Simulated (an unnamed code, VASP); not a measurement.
# Al28N27 (start site: Al_i (6-fold void)): VASP beside the unnamed code, part 2 of 2

Aim: how closely do two programs agree when they are given the same cell, functional and k mesh? The cell is taken from a series of runs on this material, whose earlier steps may have relaxed, scaled, displaced or heated it; both programs get it as it stands.

VASP 6.6.1 and the unnamed code.

So far. Step 2 (VASP: single point, r2SCAN, pair 1): The run ends at a pressure of -4.44 GPa, with forces up to 0.19 eV/Å.

### Step 6. VASP: single point, r2SCAN, pair 2

Level of this step: r2SCAN; plane waves and PAW (Al, N) (VASP).

The same cell, functional, mesh and smearing now go to VASP, with its own data sets.

Input file INCAR:

```
SYSTEM = Al28N27
PREC = Accurate
ENCUT = 580
EDIFF = 1E-06
NELM = 120
ISMEAR = -1
SIGMA = 0.01
LREAL = Auto
ALGO = Normal
METAGGA = R2SCAN
LASPH = .TRUE.
NELECT = 218
NBANDS = 152
LORBIT = 11
LWAVE = .FALSE.
LCHARG = .FALSE.
ISIF = 2
ISYM = 0
GGA_COMPAT = .FALSE.
EFERMI = MIDGAP
LMIXTAU = .TRUE.
KPAR = 4
```

Input file POSCAR:

```
Al28N27
1.0
    0.0000000000      6.5546377405      6.5546377405
    6.5546377405      0.0000000000      6.5546377405
    6.5546377405      6.5546377405      0.0000000000
Al N
28 27
Direct
    0.0197115491      0.9835579666      0.9847494154
    0.0137761688      0.9992865079      0.3466904966
    0.0027492306      0.9982232675      0.6692725368
    0.0137747771      0.3455016181      0.0005138697
    0.9953781833      0.3270735284      0.3282275431
    0.0026256808      0.3342017933      0.6648442234
    0.0027132578      0.6680906424      0.9994770801
    0.0025964854      0.6636335724      0.3354566449
    0.0025879033      0.6663764571      0.6676484210
    0.3371775200      0.9966041190      0.9977972289
    0.3363892022      0.9982319877      0.3356119155
    0.3345206188      0.9996815237      0.6673765102
    0.3363870820      0.3343067097      0.9995357342
    0.3319780143      0.3342034318      0.3354907014
    0.3347893571      0.3341689345      0.6676619903
    0.3345009208      0.6660579116      0.0010291594
    0.3347831530      0.6663813851      0.3354606320
    0.3347535264      0.6662262457      0.6675969036
    0.6667907390      0.9984338751      0.9996391690
    0.6518617316      0.9835548113      0.3525877110
    0.6649426985      0.9965929181      0.6700452646
    0.6518514255      0.3513809184      0.9847330159
    0.6676838659      0.3454822459      0.3466642102
    0.6666882718      0.3342900391      0.6692674945
    0.6649343214      0.6688463022      0.9977838139
    0.6666401336      0.6680915023      0.3355573634
    0.6681846397      0.6660555640      0.6673525321
    0.8396609654      0.1713913026      0.1725627695
    0.0848634569      0.0753981955      0.0765609750
    0.0936987194      0.0783843374      0.4265812636
    0.0856445818      0.0848281644      0.7464087827
    0.0937118233      0.4254140241      0.0795652948
    0.0837068970      0.4153615756      0.4165800286
    0.0854907748      0.4170961475      0.7528348075
    0.0856193186      0.7452110495      0.0860824958
    0.0854783521      0.7516058108      0.4183516020
    0.0845789033      0.7504017443      0.7516544173
    0.4174321342      0.0830435811      0.0843256296
    0.4135266169      0.0848317035      0.4184997330
    0.4172398079      0.0843125841      0.7501039729
    0.4135242086      0.4171969087      0.0861260900
    0.4199960956      0.4170871199      0.4183602928
    0.4188550090      0.4160728744      0.7517011166
    0.4172201461      0.7488896511      0.0855727543
    0.4188160108      0.7504067083      0.4174257827
    0.4184023023      0.7499091248      0.7512521685
    0.7568860377      0.0885900954      0.0897699702
    0.7436725146      0.0753736719      0.4177619362
    0.7514668639      0.0830402915      0.7502896967
    0.7436665128      0.4165710481      0.0765318884
    0.7467087251      0.4254129551      0.4265892951
    0.7532672858      0.4171875934      0.7464064551
    0.7514267797      0.7490963512      0.0842854994
    0.7532282245      0.7452101227      0.4184630565
    0.7527198161      0.7488841445      0.7500827632
```

Input file KPOINTS:

```
Points of the shifted mesh
8
Reciprocal
 0.2500000000  0.2500000000  0.2500000000 1
 0.2500000000  0.2500000000  0.7500000000 1
 0.2500000000  0.7500000000  0.2500000000 1
 0.2500000000  0.7500000000  0.7500000000 1
 0.7500000000  0.2500000000  0.2500000000 1
 0.7500000000  0.2500000000  0.7500000000 1
 0.7500000000  0.7500000000  0.2500000000 1
 0.7500000000  0.7500000000  0.7500000000 1
```

PAW data sets: Al and N (PBE family, release 64).

On the command line:

```console
> mpirun -np 8 vasp_std
```

Numbers of over 12 decimals in the logs are rounded to 6 here.

Output:

```text
[banner, memory and clock lines left out]
running    8 mpi-ranks, on    1 nodes
[...]
[... a notice as in an earlier step ...]

 [... a notice as in an earlier step ...]

 LDA part: xc-table for (None), standard interpolation
 POSCAR, INCAR and KPOINTS ok, starting setup
[...]
entering main loop
       N       E                     dE             d eps       ncg     rms          rms(c)
DAV:   1     0.846393441282E+03    0.84639E+03   -0.11174E+05  2432   0.147E+03
DAV:   2    -0.532010459549E+03   -0.13784E+04   -0.13128E+04  2992   0.294E+02
DAV:   3    -0.639665242547E+03   -0.10765E+03   -0.10663E+03  2952   0.888E+01
DAV:   4    -0.641305607588E+03   -0.16404E+01   -0.16351E+01  2848   0.115E+01
DAV:   5    -0.641334792765E+03   -0.29185E-01   -0.29166E-01  3008   0.143E+00BRMIX: very serious problems
 the old and the new charge density differ
 old charge density:   219.00000 new  218.00000
BRMIX: very serious problems
 the old and the new charge density differ
 old charge density:   219.00000 new  218.00000
BRMIX: very serious problems
 the old and the new charge density differ
 old charge density:   219.00000 new  218.00000
BRMIX: very serious problems
 the old and the new charge density differ
 old charge density:   219.00000 new  218.00000
    0.465E+01
DAV:   6    -0.541701510604E+03    0.99633E+02   -0.21472E+02  2816   0.323E+01    0.210E+01
DAV:   7    -0.521759034926E+03    0.19942E+02   -0.10242E+01  2696   0.980E+00    0.119E+01
DAV:   8    -0.541688229075E+03   -0.19929E+02   -0.19387E+01  2736   0.114E+01    0.713E+00
DAV:   9    -0.520108077748E+03    0.21580E+02   -0.95244E+00  2616   0.914E+00    0.885E-01
[...]
DAV:  22    -0.525286397785E+03    0.31718E-05   -0.13105E-06  1800   0.439E-03    0.718E-03
DAV:  23    -0.525286401590E+03   -0.38044E-05   -0.20764E-06  1760   0.615E-03    0.406E-03
DAV:  24    -0.525286401340E+03    0.24985E-06   -0.68544E-07  1456   0.293E-03
   1 F= -.52528640E+03 E0= -.52528640E+03  d E =-.366251E-17
```

Parts of OUTCAR (step 6):

```text
  Total        6.7556659      6.7525405      6.7571219     -0.1820596     -0.1911246     -0.1742638
  in kB       19.2177557     19.2088648     19.2218977     -0.5179026     -0.5436898     -0.4957261
  external PRESSURE =      19.2161727 kB  Pullay stress =       0.0000000 kB

 POSITION                                       TOTAL-FORCE (eV/Angst)
 -----------------------------------------------------------------------------------
     12.90154      6.58388      6.57607        -0.013110     -0.100003     -0.101191
      8.82239      2.36273      6.64026        -0.333337      0.488161     -0.329284
     10.92983      4.40486      6.56101         0.101049      0.053294     -0.113161
      2.26801      0.09366      2.35493        -0.336112     -0.333415      0.487354
      4.29526      8.67576      8.66819         0.351399      0.353542      0.348537
      6.54838      4.37502      2.20778         0.060246      0.062974      0.073093
     10.93030      6.56899      4.39688         0.097301     -0.118352      0.057578
      6.54867      2.21582      4.36690         0.061271      0.077580      0.058462
      8.74405      4.39316      4.38482         0.108572      0.031682      0.036093
     13.07258      8.75028      8.74246         0.085747      0.123810      0.115665
      8.74286      4.40472      8.74796        -0.116584      0.057168      0.099209
     10.92696      6.56707      8.74521         0.013644      0.026365      0.005999
      8.74285      8.75649      4.39615        -0.120557      0.098338      0.059097
      4.38960      4.37502      4.36658         0.077205      0.062286      0.057178
[...]
-----------------------------------------------------------------------------------
    total drift:                               -0.009470     -0.020384     -0.059123

  FREE ENERGIE OF THE ION-ELECTRON SYSTEM (eV)
  ---------------------------------------------------
  free  energy   TOTEN  =      -525.2864013400 eV

  energy  without entropy=     -525.2864013400  energy(sigma->0) =     -525.28640134

[... 1 part as in an earlier step ...]
```

The run ends at a pressure of 1.92 GPa, with forces up to 0.71 eV/Å.

### Step 7. Differences

Compared:

```tsv
quantity	unnamed code	VASP	difference
gap on the k mesh (eV)	0.798	0.792	+0.006
```

Forces on 7 of the 55 atoms, those with the largest forces and the largest differences (eV/Å; atoms numbered as in POSCAR):

```tsv
atom	unnamed code x, y, z	VASP x, y, z
Al2	-0.316, 0.510, -0.314	-0.333, 0.488, -0.329
Al4	-0.317, -0.315, 0.507	-0.336, -0.333, 0.487
Al5	0.341, 0.344, 0.339	0.351, 0.354, 0.349
Al23	0.508, -0.318, -0.318	0.488, -0.332, -0.333
Al28	-0.399, -0.397, -0.396	-0.416, -0.409, -0.409
N48	0.023, 0.026, 0.459	0.031, 0.034, 0.478
N50	0.026, 0.460, 0.026	0.034, 0.477, 0.035
```

The forces differ by 8.2 meV/Å r.m.s., which is 5.3 % of the r.m.s. force of 0.156 eV/Å (both taken over all components). A gap on the mesh is an upper bound, since the band edges may lie between its points. The cell carries a charge of +1 e against a uniform background, so its pressure also hangs on how the neutralising background is counted, and in a defect's cell a gap may be the spacing between its levels.

### Step 8. Outcome

```yaml
r_m_s_force_difference_single_point_r2scan_pair_1: 8.8 meV/Å
r_m_s_force_difference_single_point_r2scan_pair_2: 8.2 meV/Å
```

The r.m.s. force difference is 8.8 meV/Å (single point, r2SCAN, pair 1), within the 12 meV/Å picked in this series as the mark of a large difference. How closely two codes agree says nothing of how well the functional describes the real material.

[Lines on the potential files, build, host, timing and source positions are cut from VASP's logs without a mark.]

[Logs are printed without paths, hosts, clocks, repeated set-up lines and the standing remarks that a program may print on its own settings, such as how far it seeks lower states.]

[Hosts, paths, dates, database ids (printed as entryN), source tags and the programs' standing remarks are cut or masked in the printed files.]

[VASP runs that did not converge can be left out without a line of their own.]
